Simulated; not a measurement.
# Infrared modes and screening in BaMgF4 (fluorite sites, R-3m)

Perturbation theory with PBEsol on the PBEsol cell, ground state and force constants on a 6×6×6 mesh. Simulation only: spin-unpolarised, and no claim that this is the phase found in nature.

The symmetry is R-3m (No. 166, trigonal); conventional cell a = 4.070 Å, c = 18.353 Å, 14.63 Å³ an atom. Mg has 8 F at 1.98–2.40 Å; F has 1 Mg at 1.98 Å and 3 Ba at 2.59 Å; F has 3 Mg at 2.40 Å and 3 F at 2.54 Å and 1 Ba at 2.57 Å; Ba has 8 F at 2.57–2.59 Å.

```cif
data_structure
_symmetry_space_group_name_H-M 'P 1'
_symmetry_Int_Tables_number 1
_cell_length_a 6.5536
_cell_length_b 6.5536
_cell_length_c 6.5536
_cell_angle_alpha 36.181
_cell_angle_beta 36.181
_cell_angle_gamma 36.181
_cell_volume 87.77
loop_
_atom_site_label
_atom_site_type_symbol
_atom_site_fract_x
_atom_site_fract_y
_atom_site_fract_z
_atom_site_occupancy
Mg1 Mg 0.00000 0.00000 0.00000 1
F1 F 0.10775 0.10775 0.10775 1
F2 F 0.35971 0.35971 0.35971 1
Ba1 Ba 0.50000 0.50000 0.50000 1
F3 F 0.64029 0.64029 0.64029 1
F4 F 0.89225 0.89225 0.89225 1
```

Optical modes without the longitudinal term (negative means imaginary):
```json
{"ω (cm⁻¹)": "-191", "degeneracy": "2", "IR intensity, summed over the level ((D/Å)²/amu)": "15.89"}
{"ω (cm⁻¹)": "124", "degeneracy": "2", "IR intensity, summed over the level ((D/Å)²/amu)": "1.39"}
{"ω (cm⁻¹)": "195", "degeneracy": "1", "IR intensity, summed over the level ((D/Å)²/amu)": "5.43"}
{"ω (cm⁻¹)": "247", "degeneracy": "2", "IR intensity, summed over the level ((D/Å)²/amu)": "0.00"}
{"ω (cm⁻¹)": "266", "degeneracy": "2", "IR intensity, summed over the level ((D/Å)²/amu)": "7.84"}
{"ω (cm⁻¹)": "276", "degeneracy": "1", "IR intensity, summed over the level ((D/Å)²/amu)": "0.00"}
{"ω (cm⁻¹)": "291", "degeneracy": "2", "IR intensity, summed over the level ((D/Å)²/amu)": "0.00"}
{"ω (cm⁻¹)": "307", "degeneracy": "1", "IR intensity, summed over the level ((D/Å)²/amu)": "0.11"}
{"ω (cm⁻¹)": "368", "degeneracy": "1", "IR intensity, summed over the level ((D/Å)²/amu)": "0.00"}
{"ω (cm⁻¹)": "446", "degeneracy": "1", "IR intensity, summed over the level ((D/Å)²/amu)": "8.40"}
```

One optical level at Γ is imaginary (191i cm⁻¹, printed negative): the cell isn't a minimum and would distort. Of the real levels 5 are infrared active, the strongest at 446 cm⁻¹.

The clamped-ion dielectric constant comes out as 2.37 along x and y, 2.43 along z. Born charges, averaged over directions: Mg +2.21, F -1.24 to -1.19, Ba +2.65 e.

For comparison, on the r2SCAN cell the mean ε∞ is 2.26 with r2SCAN (ground state on 6×6×6; least gap 6.15 eV).

The runs are scalar-relativistic, without spin-orbit coupling.

Cost: 7 timed runs behind this took 6.8 s to 2.6 min of wall time each (median 23 s), on 4 threads of Intel Xeon Platinum 8259CL (Skylake/Cascade Lake). Of these: PBE band structure (6 atoms), 6.8 s; r2SCAN single point (6 atoms), 8.4 s; PBEsol relaxation (6 atoms), 21 s; r2SCAN relaxation (6 atoms), 23 s; PBE relaxation (6 atoms), 48 s; PBEsol phonon run, 2.6 min. Launch command: `dft run input.yaml --threads 4 --pin off --max-ram 6451MiB --backend cpu --events-out ev --progress --plain --runs-dir out`. The times give a sense of scale, and aren't a controlled comparison. The hosts were shared, and the program was a development build.
